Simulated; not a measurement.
A crystal relaxed with r2SCAN has space group P-43m (No. 215) and a = 6.267 Å.

| atom | site | x | y | z |
| --- | --- | --- | --- | --- |
| Xx | 3d | 0.5000 | 0.0000 | 0.0000 |
| Sb | 4e | 0.7582 | 0.2418 | 0.2418 |
| In | 1b | 0.5000 | 0.5000 | 0.5000 |

r2SCAN gives an indirect gap of 1.21 eV, from Γ to R; the least direct gap is 1.22 eV at Γ. Least and direct gap differ so little that the kind isn't settled. The lowest empty level at Γ lies only 14 meV higher, so the place of the conduction bottom isn't settled. PBE gives an indirect gap of 0.88 eV, from Γ to R; the least direct gap is 0.97 eV at Γ. Meshes: r2SCAN 4×4×4, PBE 4×4×4. r2SCAN's ε∞ is 11.1 in all directions.

Task: Which element is Xx?
A. Tl
B. B
C. Ga
D. Al

Result: D. Xx is Al: Al3InSb4, ordered on the zincblende lattice (P-43m) with 8 atoms a cell. Al is surrounded by 4 Sb at 2.69 Å; Sb is surrounded by 3 Al at 2.69 Å and 1 In at 2.80 Å; In is surrounded by 4 Sb at 2.80 Å.

All values are calculated for a non-magnetic cell, which may be hypothetical.

No spin-orbit coupling is included; it can move band edges with weight on the heavy atoms by tenths of an eV.

For a response run the program warns that the ground state's bands aren't all converged, so ε∞ carries an extra error.

Time and hardware: 5 timed runs behind this (inputs of 8 atoms) needed 9.9 to 60 s of wall time each (median 19 s), on 2 threads of AMD EPYC 7R13 (Zen 3), plus one NVIDIA H100 GPU for one of the runs. Of these: r2SCAN single point, 9.9 s on 2 threads; r2SCAN relaxation, 37 s on 2 threads. This isn't a like-for-like benchmark. The hosts were shared with other jobs. The program was a development build.
